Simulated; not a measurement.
The elements of this relaxed trial crystal are hidden behind letters.

```
lattice vectors (Å)
   6.7093    0.0000    0.0000
  -3.3546    5.8104    0.0000
   0.0000    0.0000    9.1412
fractional positions
X 0.3346 0.3346 0.5425
X 0.3346 0.0000 0.4575
X 0.6654 0.0000 0.5425
X 0.6654 0.6654 0.4575
X 0.6667 0.3333 0.1295
X 0.6667 0.3333 0.8705
X 0.0000 0.3346 0.4575
X 0.0000 0.6654 0.5425
X 0.3333 0.6667 0.8705
X 0.3333 0.6667 0.1295
Z 0.3050 0.3050 0.8052
Z 0.3050 0.0000 0.1948
Z 0.6950 0.0000 0.8052
Z 0.6950 0.6950 0.1948
Z 0.0000 0.3050 0.1948
Z 0.0000 0.6950 0.8052
```

Theory: DFT PBE, scalar-relativistic, plane waves, PAW. Settings of the last relaxation (16-atom cell): 420 eV, 6×6×4 k points, Gaussian smearing of 0.02 eV, no spin polarisation.

```
Space group                               : P-31m (No. 162)
Conventional cell                         : a = 6.709 Å, c = 9.141 Å
Volume per atom                           : 22.27 Å³
Density                                   : 3.40 g/cm³
Formation energy                          : −0.023 eV/atom
Gap on the 6×6×4 mesh of the 16-atom cell : 0.49 eV
```

Energies are uncorrected and count from the elements' standard states at the same level.

Question: X is a p-block element of period 3 and Z is a p-block element of period 4. Which elements are they?

Answer: X = Si, Z = As, so the formula is Si5As3. Density times volume gives a mean mass of 3.40 × 22.27/1.6605 = 45.6 u per atom, and this set has 45.6 u. Among the elements that the hints allow, noble gases aside, only these give it. Si on a site of symmetry m has 3 Si at 2.35–2.38 Å and 1 As at 2.41 Å; Si on a site of symmetry 3 is surrounded by 1 Si at 2.37 Å and 3 As at 2.41 Å; around As lie 3 Si at 2.41 Å.

Kohn–Sham gaps at this level usually fall short of measured ones. A later test with randomly moved atoms came back to the same energy, though modes that don't fit the test's cell weren't probed. Another cell of the same search, in P-3m1, lies 22 meV/atom lower, so this cell isn't the stable form at this level.

Run times: 4 of the runs behind this (PBE cell relaxation; inputs of 16 atoms) took 51 s to 6.4 min of wall time each, on one thread of Intel Xeon Platinum 8259CL (Skylake/Cascade Lake). Launch command: `dft run input.yaml --threads 1 --pin off --max-ram 2560MiB --backend cpu --events-out ev --progress --plain --runs-dir out`. The hosts were shared, and the program was a development build.
